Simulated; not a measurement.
The calculation used DFT PBE, scalar-relativistic, plane waves, PAW. All cells share a 420 eV cutoff and Γ-centred k meshes spaced at most about 0.3 Å⁻¹ (about 0.25 or finer for metals, 2π included). No spin polarisation.

All energies are static (0 K, no zero-point motion).

Compare these two cells of Cd3Se2, each relaxed at this level.

A.

Space group P4/nmm:1 (No. 129). a = 4.007 Å, b = 4.007 Å, c = 15.598 Å, α = 90.00°, β = 90.00°, γ = 90.00°
```json
{"atom": "Cd", "site": "2c", "symmetry": "4mm", "x": "0.5000", "y": "0.0000", "z": "0.9695"}
{"atom": "Cd", "site": "2c", "symmetry": "4mm", "x": "0.5000", "y": "0.0000", "z": "0.2260"}
{"atom": "Cd", "site": "2c", "symmetry": "4mm", "x": "0.5000", "y": "0.0000", "z": "0.5931"}
{"atom": "Se", "site": "2c", "symmetry": "4mm", "x": "0.5000", "y": "0.0000", "z": "0.4062"}
{"atom": "Se", "site": "2c", "symmetry": "4mm", "x": "0.5000", "y": "0.0000", "z": "0.7914"}
```

B.

Space group P6_3/mmc (No. 194). a = 4.079 Å, b = 4.079 Å, c = 18.433 Å, α = 90.00°, β = 90.00°, γ = 120.00°
```csv
atom,site,symmetry,x,y,z
Cd,4f,3m.,0.3333,0.6667,0.8235
Cd,2a,-3m.,0.0000,0.0000,0.0000
Se,4f,3m.,0.6667,0.3333,0.9102
```

Question: Which is lower in energy, and by how much?

Answer: B is lower, by 17 meV/atom. A has space group P4/nmm (No. 129), 25.0 Å³/atom and no gap on its mesh; B has space group P6_3/mmc (No. 194), 26.6 Å³/atom and a gap of 0.10 eV. Counting Se atoms around Cd (those within 1.25 times the shortest such distance or 1.15 times the sum of covalent radii, 1.27 where that leaves under three; a slash parts the counts of unlike sites), A has Cd 1/5/6 and B has Cd 3/6. The lower one is the more open, so pressure narrows the difference. In A, Cd on its first site is surrounded by 1 Se at 2.78 Å and 4 Cd at 2.99 Å; Cd on its second site has 5 Se at 2.81–2.85 Å; Se on its first site is surrounded by 6 Cd at 2.81–2.91 Å; 2 more sites not described. In B, around Cd on a site of symmetry 3m lie 1 Cd at 2.71 Å and 3 Se at 2.85 Å; Cd on a site of symmetry -3m has 6 Se at 2.88 Å; Se is surrounded by 6 Cd at 2.85–2.88 Å. Both come from invented guesses.

The k mesh leaves some 4 meV/atom of noise in the energy of each metallic cell. Kohn–Sham gaps at this level usually fall short of measured ones. Cells relaxed within their symmetry can be saddle points.
